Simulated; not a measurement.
A crystal relaxed with r2SCAN has space group P3m1 (No. 156) and a = 3.813 Å, c = 9.484 Å.

```json
{"atom": "B", "site": "1a", "x": "0.0000", "y": "0.0000", "z": "0.0065"}
{"atom": "Al", "site": "1c", "x": "0.6667", "y": "0.3333", "z": "0.6777"}
{"atom": "Al", "site": "1b", "x": "0.3333", "y": "0.6667", "z": "0.3230"}
{"atom": "Xx", "site": "1c", "x": "0.6667", "y": "0.3333", "z": "0.9374"}
{"atom": "Xx", "site": "1b", "x": "0.3333", "y": "0.6667", "z": "0.5800"}
{"atom": "Xx", "site": "1a", "x": "0.0000", "y": "0.0000", "z": "0.2254"}
```

The r2SCAN gap is direct at Γ: 0.71 eV. The HSE06 gap is direct at Γ: 1.16 eV. PBE gives a direct gap of 0.46 eV at Γ. Meshes: r2SCAN 12×12×4, HSE06 6×6×2, PBE 12×12×4.

Question: Which element is Xx?
A. P
B. Bi
C. As
D. N

Answer: C. Xx is As: Al2BAs3 as one 6-atom ordering (P3m1) on the zincblende lattice. Around B lie 4 As at 2.08–2.30 Å; around Al lie 4 As at 2.39–2.46 Å; around Al lie 4 As at 2.39–2.44 Å; around As lie 3 B at 2.30 Å and 1 Al at 2.46 Å; around As lie 4 Al at 2.39–2.44 Å; around As lie 1 B at 2.08 Å and 3 Al at 2.39 Å.

No spin polarisation and no zero-point or thermal motion; the cell was built from a prototype and may be hypothetical.

The runs are scalar-relativistic, without spin-orbit coupling.

The meshes of the hybrids are coarse, so their gaps aren't converged to the digits shown.

Cost: 6 timed runs behind this (inputs of 6 atoms) took 13 to 92 s of wall time each (median 65 s), on 4 threads of Arm Neoverse V1. Among them: PBE band structure, 13 s; r2SCAN single point, 22 s; PBE relaxation, 49 s; r2SCAN relaxation, 81 s; HSE06 single point, 88 s. The times give a sense of scale, and aren't a controlled comparison. The hosts were shared, so the times are rough. The program was a development build.
